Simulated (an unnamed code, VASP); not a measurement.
# Two plane-wave programs on GaN

File INCAR:

```
PREC = Accurate
ENCUT = 520
EDIFF = 1E-6
ISMEAR = 0
SIGMA = 0.02
LREAL = F
LASPH = T
NELM = 100
ALGO = Fast
ISIF = 2
LWAVE = F
LCHARG = T
GGA = CA
LELF = T
LVHAR = T
NBANDS = 26
```

Contents of KPOINTS:

```
regular mesh
0
Gamma
  8 6 10
```

Contents of POSCAR:

```
GaN
1.0
    3.3459859248      0.0000000000      0.0000000000
    0.0000000000      4.7319387393      0.0000000000
    0.0000000000      0.0000000000      3.0663981003
Ga N
2 2
Direct
    0.0000000000      0.0040023832      0.0000000000
    0.5000000000      0.5040023832      0.5000000000
    0.5000000000      0.2459976168      0.0000000000
    0.0000000000      0.7459976168      0.5000000000
```

Input for the unnamed code:

```yaml
crystal:
  lattice:
    - [3.3459859248, 0.0, 0.0]
    - [0.0, 4.7319387393, 0.0]
    - [0.0, 0.0, 3.0663981003]
  atoms:
    - { symbol: Ga, position: [0.0, 0.0040023832, 0.0] }
    - { symbol: "N", position: [0.5, 0.2459976168, 0.0] }
    - { symbol: Ga, position: [0.5, 0.5040023832, 0.5] }
    - { symbol: "N", position: [0.0, 0.7459976168, 0.5] }
basis:
  ecutwfc: 420
kpoints:
  mp_grid: { grid: [8, 6, 10] }
  band_path:
    path:
      - [[0.0, 0.0, 0.0], [0.0, -1.0, 0.0], [0.0, -1.0, 0.29003406]]
      - [[0.0, 0.0, 0.70996594], [0.0, 0.0, 0.0], [-0.74999999, 0.0, 0.0]]
      - [[-0.25000001, -1.0, 0.0], [0.0, -1.0, 0.0]]
      - [[0.0, 0.0, 0.0], [0.0, -0.5, 0.5], [-0.5, -0.5, 0.5], [-0.5, -0.5, 0.0], [0.0, 0.0, 0.0], [-0.5, 0.0, 0.5], [-0.5, -0.5, 0.5]]
    npoints: 10
hamiltonian:
  xc: lda
  pseudopotentials: { kind: paw, paw: { folder: soft_1 } }
scf:
  occupations: { method: gaussian, width: 0.02 }
  n_extra_bands: 8
output:
  forces: true
  stress: true
  eigenvalues: true
  write_density: true
  write_potential: true
  elf: true
  volumetric_format: npy
```

Alike in both runs: task single point; functional LDA; k mesh 8 × 6 × 10; occupations gaussian, width 0.02 eV; no spin polarisation.

```csv
,VASP,unnamed code
version,VASP 6.6.1,unnamed code
potentials or method,"VASP PAW LDA potentials, release 64 (Ga_d, N)","scalar-relativistic, plane waves, PAW"
plane-wave cutoff (eV),520,420
valence electrons in the cell,36,36
```

```csv
,VASP,unnamed code,unnamed code less VASP
gap on the k mesh at the Fermi level (eV),0.86,0.86,-0.007
least direct gap on the mesh (eV),0.86,0.86,-0.007
pressure (GPa),-14.3,-15.0,-0.73
largest component of the traceless stress (GPa),15.10,14.99,-0.115
rms of the force components (eV/Å),0.013,0.000,-0.0129
```

The unnamed code warned: «pseudo_functional_mismatch».

Expect the measured gap to be larger: semilocal functionals such as LDA lack the derivative discontinuity.
